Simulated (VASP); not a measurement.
# MoS2 in VASP: single point with r2SCAN+rVV10

Aim: the single point of MoS2 with r2SCAN+rVV10.

All numbers are computed with VASP 6.6.1; they aren't measurements. Logs are shortened: lines on timing, memory, paths and dates and some standing lists are left out, and cuts for length are marked.

**1. The slab as given**

The cell holds a slab with vacuum, 3 atoms: a = 3.234 Å, b = 3.234 Å, c = 25.920 Å, α = 90.00°, β = 90.00°, γ = 120.00°.

The cell was built by a generator and needn't be a form met in nature.

**2. Single point, r2SCAN+rVV10**

File POSCAR:

```
MoS2
1.0
    3.2341236235      0.0000000000      0.0000000000
   -1.6170618117      2.8008332169      0.0000000000
    0.0000000000      0.0000000000     25.9200000000
S Mo
2 1
Direct
    0.6666666667      0.3333333333      0.2984396365
    0.6666666667      0.3333333333      0.4169642850
    0.3333333333      0.6666666667      0.3577309204
```

File INCAR.step1:

```
PREC = Accurate ; ENCUT = 520
ISMEAR = 0 ; SIGMA = 0.04
LREAL = False ; LASPH = True
NELM = 100 ; LDIPOL = True
IDIPOL = 3 ; DIPOL = 0.5 0.5 0.358
NBANDS = 20 ; GGA = PE
ALGO = Normal ; EDIFF = 1E-4
LWAVE = True ; LCHARG = False
```

File INCAR.step2:

```
PREC = Accurate ; ENCUT = 520
EDIFF = 1E-6 ; ISMEAR = 0
SIGMA = 0.04 ; LREAL = False
LASPH = True ; NELM = 100
ALGO = Normal ; ISIF = 2
LWAVE = False ; LCHARG = False
LDIPOL = True ; IDIPOL = 3
DIPOL = 0.5 0.5 0.358 ; METAGGA = R2SCAN
LMIXTAU = True ; LUSE_VDW = True
IVDW_NL = 2 ; BPARAM = 11.95
CPARAM = 0.0093 ; NBANDS = 20
ISTART = 1
```

File KPOINTS:

```
regular mesh
0
Gamma
  12 12 1
```

Potentials or basis: VASP PAW PBE potentials, release 64 (S, Mo_sv).

Command:

```sh
$ cat potpaw_PBE.64/S/POTCAR potpaw_PBE.64/Mo_sv/POTCAR > POTCAR
$ cp INCAR.step1 INCAR
$ mpirun -np 1 vasp_std > vasp.out
$ cp INCAR.step2 INCAR
$ mpirun -np 1 vasp_std > vasp.out
```

OUTCAR:

```text
PREC = Accurate
   ENCUT = 520
   EDIFF = 1E-6
   ISMEAR = 0
   LREAL = False
   LASPH = True
   NELM = 100
   ISIF = 2
   METAGGA = R2SCAN
   IVDW_NL = 2
   BPARAM = 11.95
   ISTART = 1

 ion  position               nearest neighbor table
   1  0.667  0.333  0.298-   3 2.42   3 2.42   3 2.42
   2  0.667  0.333  0.417-   3 2.42   3 2.42   3 2.42
   3  0.333  0.667  0.358-   2 2.42   2 2.42   2 2.42   1 2.42   1 2.42   1 2.42

  LATTYP: Found a hexagonal cell.
 ALAT       =     3.2341236235
 C/A-ratio  =     8.0145359354

  Lattice vectors:

 A1 = (   3.2341236235,   0.0000000000,   0.0000000000)
 A2 = (  -1.6170618117,   2.8008332169,   0.0000000000)
 A3 = (   0.0000000000,   0.0000000000,  25.9200000000)

Analysis of symmetry for initial positions (statically):
=====================================================================
 Subroutine PRICEL returns:
 Original cell was already a primitive cell.

 Routine SETGRP: Setting up the symmetry group for a
 hexagonal supercell.

 Subroutine GETGRP returns: Found  6 space group operations
 (whereof  6 operations were pure point group operations)
 out of a pool of 24 trial point group operations.

The static configuration has the point symmetry C_3v.

Analysis of symmetry for dynamics (positions and initial velocities):
=====================================================================
 Subroutine PRICEL returns:
 Original cell was already a primitive cell.

 Routine SETGRP: Setting up the symmetry group for a
 hexagonal supercell.

 Subroutine GETGRP returns: Found  6 space group operations
 (whereof  6 operations were pure point group operations)
 out of a pool of 24 trial point group operations.

The dynamic configuration has the point symmetry C_3v.

 Subroutine INISYM returns: Found  6 space group operations
 (whereof  6 operations are pure point group operations),
 and found     1 'primitive' translations

----------------------------------------------------------------------------------------

                                     Primitive cell

  volume of cell :     234.7896

  direct lattice vectors                    reciprocal lattice vectors
     3.234123623  0.000000000  0.000000000     0.309202775  0.178518306  0.000000000
    -1.617061812  2.800833217  0.000000000     0.000000000  0.357036611  0.000000000
     0.000000000  0.000000000 25.920000000     0.000000000  0.000000000  0.038580247

  length of vectors
     3.234123623  3.234123623 25.920000000     0.357036611  0.357036611  0.038580247

  position of ions in fractional coordinates (direct lattice)
     0.666666667  0.333333333  0.298439636
     0.666666667  0.333333333  0.416964285
     0.333333333  0.666666667  0.357730920

  ion indices of the primitive-cell ions
   primitive index   ion index
                 1           1
                 2           2
                 3           3

----------------------------------------------------------------------------------------

 KPOINTS: regular mesh

Automatic generation of k-mesh.
 Grid dimensions read from file:
 generate k-points for:   12   12    1

 Generating k-lattice:

  Cartesian coordinates                     Fractional coordinates (reciprocal lattice)
     0.025766898  0.014876525  0.000000000     0.083333333  0.000000000  0.000000000
     0.000000000  0.029753051  0.000000000     0.000000000  0.083333333  0.000000000
     0.000000000  0.000000000  0.038580247     0.000000000  0.000000000  1.000000000

  Length of vectors
     0.029753051  0.029753051  0.038580247

  Shift w.r.t. Gamma in fractional coordinates (k-lattice)
     0.000000000  0.000000000  0.000000000

 Subroutine IBZKPT returns following result:
 ===========================================

 Found     19 irreducible k-points:

 Following reciprocal coordinates:
            Coordinates               Weight
  0.000000  0.000000  0.000000      1.000000
  0.083333  0.000000  0.000000      6.000000
  0.166667  0.000000  0.000000      6.000000
  0.250000  0.000000  0.000000      6.000000
  0.333333  0.000000  0.000000      6.000000
  0.416667  0.000000  0.000000      6.000000
[... 11 lines left out ...]
  0.333333  0.250000  0.000000     12.000000
  0.333333  0.333333  0.000000      2.000000
   k-points           NKPTS =     19   k-points in BZ     NKDIM =     19   number of bands    NBANDS=     20
   number of dos      NEDOS =    301   number of ions     NIONS =      3
   total plane-waves  NPLWV = 112896
   dimension x,y,z NGX =    24 NGY =   24 NGZ =  196
   dimension x,y,z NGXF=    48 NGYF=   48 NGZF=  392
   ions per type =               2   1
   NGX,Y,Z   is equivalent  to a cutoff of  12.34, 12.34, 12.57 a.u.
   NGXF,Y,Z  is equivalent  to a cutoff of  24.67, 24.67, 25.14 a.u.
 SYSTEM =  unknown system
   PREC   = accura    normal or accurate (medium, high low for compatibility)
   ISTART =      1    job   : 0-new  1-cont  2-samecut
   ICHARG =      0    charge: 1-file 2-atom 10-const
   ISPIN  =      1    spin polarized calculation?
   LNONCOLLINEAR =      F non collinear calculations
   LSORBIT =      F    spin-orbit coupling
   LASPH  =      T    aspherical Exc in radial PAW
   ENCUT  =  520.0 eV  38.22 Ry    6.18 a.u.   6.01  6.01 48.19*2*pi/ulx,y,z
   NELM   =    100;   NELMIN=  2; NELMDL=  0     # of ELM steps
   EDIFF  = 0.1E-05   stopping-criterion for ELM
   LREAL  =      F    real-space projection
   EDIFFG = 0.1E-04   stopping-criterion for IOM
   NSW    =      0    number of steps for IOM
   IBRION =     -1    ionic relax: 0-MD 1-quasi-New 2-CG
   NFREE  =      0    steps in history (QN), initial steepest desc. (CG)
   ISIF   =      2    stress and relaxation
   ISYM   =      2    0-nonsym 1-usesym 2-fastsym
   POTIM  = 0.5000    time-step for ionic-motion
   TEBEG  =    0.0;   TEEND  =   0.0 temperature during run
   PSTRESS=    0.0 pullay stress
   NELECT =      26.0000    total number of electrons
   NUPDOWN=      -1.0000    fix difference up-down
   EMIN   =  10.00;   EMAX   =-10.00  energy-range for DOS
   EFERMI =   0.00;   METHOD = LEGACY
   ISMEAR =     0;   SIGMA  =   0.04  broadening in eV -4-tet -1-fermi 0-gaus
   EFERMI_NEDOS =   21; number of points for ismear=-14 and -15
   IALGO  =     38    algorithm
   IMIX   =      4    mixing-type and parameters
     AMIX     =   0.40;   BMIX     =  1.00
     AMIX_MAG =   1.60;   BMIX_MAG =  1.00
  volume/ion in A,a.u.               =      78.26       528.15
  Fermi-wavevector in a.u.,A,eV,Ry     =   0.786152  1.485611  8.408869  0.618034
  Thomas-Fermi vector in A             =   1.890632
   LORBIT       =      0    0 simple, 1 ext, 2 COOP (PROOUT), +10 PAW based schemes
   METAGGA = R2SCAN    functional components
   LHFCALC =     F    Hartree Fock is set to
   AEXX    =    0.0000 exact exchange contribution
   IVDW_NL    =     2    kernel type
   BPARAM     =11.9500
   IVDW    =     0    specifies the selected vdW correction
   LEPSILON=     F    determine dielectric tensor
   LRPA    =     F    only Hartree local field effects (RPA)
 non-spin polarized calculation
 Gauss-broadening in eV      SIGMA  =   0.04
  energy-cutoff  :      520.00
  volume of cell :      234.79
 maximum number of plane-waves:      6426
   NGX = 13   NGY = 13   NGZ = 97

 number of electron      26.0000002 magnetization

 dipolmoment           0.000000      0.000000      0.000048 electrons x Angstroem

 Free energy of the ion-electron system (eV)
  ---------------------------------------------------
  ext. energy  EPLUGINS =         0.00000000
  ---------------------------------------------------
  free energy    TOTEN  =       -44.31796667 eV

  energy without entropy =      -44.31796667  energy(sigma->0) =      -44.31796667

 E-fermi :  -2.7483     XC(G=0):  -2.9356

 val. band max:       -3.0470614390   @ k =   0.0000   0.0000   0.0000
 cond. band min:      -1.7309413357   @ k =   0.3333   0.3333   0.0000
 fundamental gap:      1.3161201033
 Fermi energy:        -2.7482940197

 k-point     1 :       0.0000    0.0000    0.0000
  band No.  band energies     occupation
      1     -66.1164      2.00000
      2     -39.4964      2.00000
      3     -39.3462      2.00000
      4     -39.3462      2.00000
      5     -17.9226      2.00000
      6     -16.4914      2.00000
[... 12 lines left out ...]
     19       2.9247      0.00000
     20       3.1436      0.00000

 k-point     2 :       0.0833    0.0000    0.0000
  band No.  band energies     occupation
      1     -66.1141      2.00000
      2     -39.4917      2.00000
      3     -39.3697      2.00000
      4     -39.3515      2.00000
      5     -17.8225      2.00000
      6     -16.4543      2.00000
[... 12 lines left out ...]
     19       3.0565      0.00000
     20       3.3516      0.00000

 k-point     3 :       0.1667    0.0000    0.0000
  band No.  band energies     occupation
      1     -66.1080      2.00000
      2     -39.4789      2.00000
      3     -39.4333      2.00000
      4     -39.3661      2.00000
      5     -17.5391      2.00000
      6     -16.3495      2.00000
[... 12 lines left out ...]
     19       3.4445      0.00000
     20       3.7737      0.00000

 k-point     4 :       0.2500    0.0000    0.0000
  band No.  band energies     occupation
      1     -66.0995      2.00000
      2     -39.5193      2.00000
      3     -39.4614      2.00000
      4     -39.3858      2.00000
      5     -17.1231      2.00000
      6     -16.1969      2.00000
[... 12 lines left out ...]
     19       4.0642      0.00000
     20       4.4056      0.00000

 k-point     5 :       0.3333    0.0000    0.0000
  band No.  band energies     occupation
      1     -66.0911      2.00000
      2     -39.6041      2.00000
      3     -39.4438      2.00000
      4     -39.4055      2.00000
      5     -16.6630      2.00000
      6     -16.0314      2.00000
[... 12 lines left out ...]
     19       4.8041      0.00000
     20       5.1048      0.00000

 k-point     6 :       0.4167    0.0000    0.0000
  band No.  band energies     occupation
      1     -66.0849      2.00000
      2     -39.6655      2.00000
      3     -39.4309      2.00000
      4     -39.4199      2.00000
      5     -16.2876      2.00000
      6     -15.9003      2.00000
[... 12 lines left out ...]
     19       5.1284      0.00000
     20       5.3148      0.00000

 k-point     7 :       0.5000    0.0000    0.0000
  band No.  band energies     occupation
      1     -66.0826      2.00000
      2     -39.6878      2.00000
      3     -39.4262      2.00000
      4     -39.4252      2.00000
      5     -16.1395      2.00000
      6     -15.8499      2.00000
[... 12 lines left out ...]
     19       5.1913      0.00000
     20       5.5982      0.00000
[... 162 lines left out ...]
 k-point    15 :       0.3333    0.1667    0.0000
  band No.  band energies     occupation
      1     -66.0826      2.00000
      2     -39.6453      2.00000
      3     -39.4692      2.00000
      4     -39.4262      2.00000
      5     -16.1563      2.00000
      6     -15.8342      2.00000
[... 12 lines left out ...]
     19       5.9218      0.00000
     20       5.9638      0.00000

 k-point    16 :       0.4167    0.1667    0.0000
  band No.  band energies     occupation
      1     -66.0807      2.00000
      2     -39.6602      2.00000
      3     -39.4784      2.00000
      4     -39.4222      2.00000
      5     -16.0272      2.00000
      6     -15.7861      2.00000
[... 12 lines left out ...]
     19       6.3301      0.00000
     20       6.4437      0.00000

 k-point    17 :       0.2500    0.2500    0.0000
  band No.  band energies     occupation
      1     -66.0826      2.00000
      2     -39.6253      2.00000
      3     -39.4898      2.00000
      4     -39.4263      2.00000
      5     -16.1618      2.00000
      6     -15.8289      2.00000
[... 12 lines left out ...]
     19       5.5574      0.00000
     20       5.9794      0.00000

 k-point    18 :       0.3333    0.2500    0.0000
  band No.  band energies     occupation
      1     -66.0796      2.00000
      2     -39.6298      2.00000
      3     -39.5236      2.00000
      4     -39.4198      2.00000
      5     -15.9624      2.00000
      6     -15.7473      2.00000
[... 12 lines left out ...]
     19       5.3953      0.00000
     20       6.6098      0.00000

 k-point    19 :       0.3333    0.3333    0.0000
  band No.  band energies     occupation
      1     -66.0784      2.00000
      2     -39.6055      2.00000
      3     -39.5622      2.00000
      4     -39.4175      2.00000
      5     -15.8905      2.00000
      6     -15.7131      2.00000
[... 12 lines left out ...]
     19       4.9094      0.00000
     20       6.9234      0.00000

------------------------ aborting loop because EDIFF is reached ----------------------------------------

 vacuum level on the upper side and lower side of the slab       (xc-potential included)         0.004         0.114

  FORCE on cell =-STRESS in cart. coord.  units (eV):
  Direction    XX          YY          ZZ          XY          YZ          ZX
  --------------------------------------------------------------------------------------
  -------------------------------------------------------------------------------------
  Total       -1.7712218     -1.7712218      0.0397553     -0.0000000      0.0000000      0.0000000
  in kB      -12.0866145    -12.0866145      0.2712856     -0.0000000      0.0000000      0.0000000
  external PRESSURE =      -7.9673144 kB  Pullay stress =       0.0000000 kB

 VOLUME and BASIS-vectors are now :
 -----------------------------------------------------------------------------
  energy-cutoff  :      520.00
  volume of cell :      234.79
      direct lattice vectors                 reciprocal lattice vectors
     3.234123623  0.000000000  0.000000000     0.309202775  0.178518306  0.000000000
    -1.617061812  2.800833217  0.000000000     0.000000000  0.357036611  0.000000000
     0.000000000  0.000000000 25.920000000     0.000000000  0.000000000  0.038580247

 POSITION                                       TOTAL-FORCE (eV/Angst)
 -----------------------------------------------------------------------------------
      1.61706      0.93361      7.73556        -0.000000      0.000000     -0.007190
      1.61706      0.93361     10.80771         0.000000     -0.000000      0.029678
     -0.00000      1.86722      9.27239         0.000000      0.000000     -0.022488
 -----------------------------------------------------------------------------------
    total drift:                               -0.000000     -0.000000     -0.002273

  FREE ENERGIE OF THE ION-ELECTRON SYSTEM (eV)
  ---------------------------------------------------
  free  energy   TOTEN  =       -44.3179666695 eV

  energy  without entropy=      -44.3179666695  energy(sigma->0) =      -44.31796667

 vacuum level on the upper side and lower side of the slab         2.972         3.015
```

Run time: 9.4 min. Hardware: 1 thread of Intel Xeon Platinum 8488C (Sapphire Rapids), shared host; peak memory 0.8 GiB.

What came out:

* Free energy: -44.3180 eV
* Largest force: 0.030 eV/Å
* Band gap on the k mesh: 1.32 eV, indirect (least direct gap 1.60 eV)

Forces on the atoms (eV/Å):
```
S    0.000  0.000 -0.007
S    0.000  0.000  0.030
Mo   0.000  0.000 -0.022
```

Caveat: the PAW data sets were made with another functional, which shifts forces and pressure a little. r2SCAN opens gaps a little over a GGA but as a rule still falls short of measured ones.
